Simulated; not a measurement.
The elements of this relaxed trial crystal are hidden behind letters.

```
lattice vectors (Å)
   4.2205    0.0000    0.0000
  -2.1102    3.6550    0.0000
   0.0000    0.0000   14.1038
fractional positions
X 0.6667 0.3333 0.2400
X 0.6667 0.3333 0.7619
X 0.3333 0.6667 0.5008
Z 0.3333 0.6667 0.0039
Q 0.6667 0.3333 0.4300
Q 0.6667 0.3333 0.9541
Q 0.3333 0.6667 0.1685
Q 0.3333 0.6667 0.6910
```

Level of theory: DFT PBE, scalar-relativistic, plane waves, PAW. Cutoff 420 eV, Γ-centred 12×12×4 mesh (8-atom cell), Gaussian smearing of 0.10 eV, no spin polarisation.

```
Space group                                : P3m1 (No. 156)
Conventional cell                          : a = 4.220 Å, c = 14.104 Å
Volume per atom                            : 27.20 Å³
Density                                    : 4.42 g/cm³
Energy over the elements                   : +0.11 eV/atom
Gap on the 12×12×4 mesh of the 8-atom cell : 0 eV (the bands overlap slightly)
```

Energies are uncorrected and count from the elements' standard states at the same level.

Problem. X is a p-block element of period 3, Z is a p-block element of period 2 and Q is a p-block element of period 5. Which elements are they?

Solution. X = Al, Z = B, Q = Sb, so the formula is Al3BSb4. Density times volume gives a mean mass of 4.42 × 27.20/1.6605 = 72.4 u per atom, and this set has 72.3 u. Al on its first site is surrounded by 4 Sb at 2.64–2.68 Å; B has 1 Sb at 2.32 Å and 3 Sb at 2.54 Å; Sb on its first site is surrounded by 4 Al at 2.63–2.68 Å; 5 more sites not described. Other sets within the hints have nearly the same mass, so mass alone doesn't settle it; this one was computed.

Spin–orbit coupling, which can matter for Sb, is left out. The zero gap may come from the functional, which often closes small gaps, or the cell may be a true semimetal. A structure relaxed within its symmetry needn't be a true minimum. Another cell of Al3BSb4 relaxed alike, in I-42m, lies 74 meV/atom lower, so this cell isn't the stable form at this level.

Wall times with 8 atoms in the input, where recorded: PBE single point, 6.2 s; PBE cell relaxation (3 runs), 63 s to 3.7 min each. They ran on one thread of Intel Xeon Platinum 8488C (Sapphire Rapids). Launch command: `dft run input.yaml --threads 1 --pin off --max-ram 2560MiB --backend cpu --events-out ev --progress --plain --runs-dir out`. Each time covers all that its run computed. The hosts were shared with other jobs. The program was a development build.
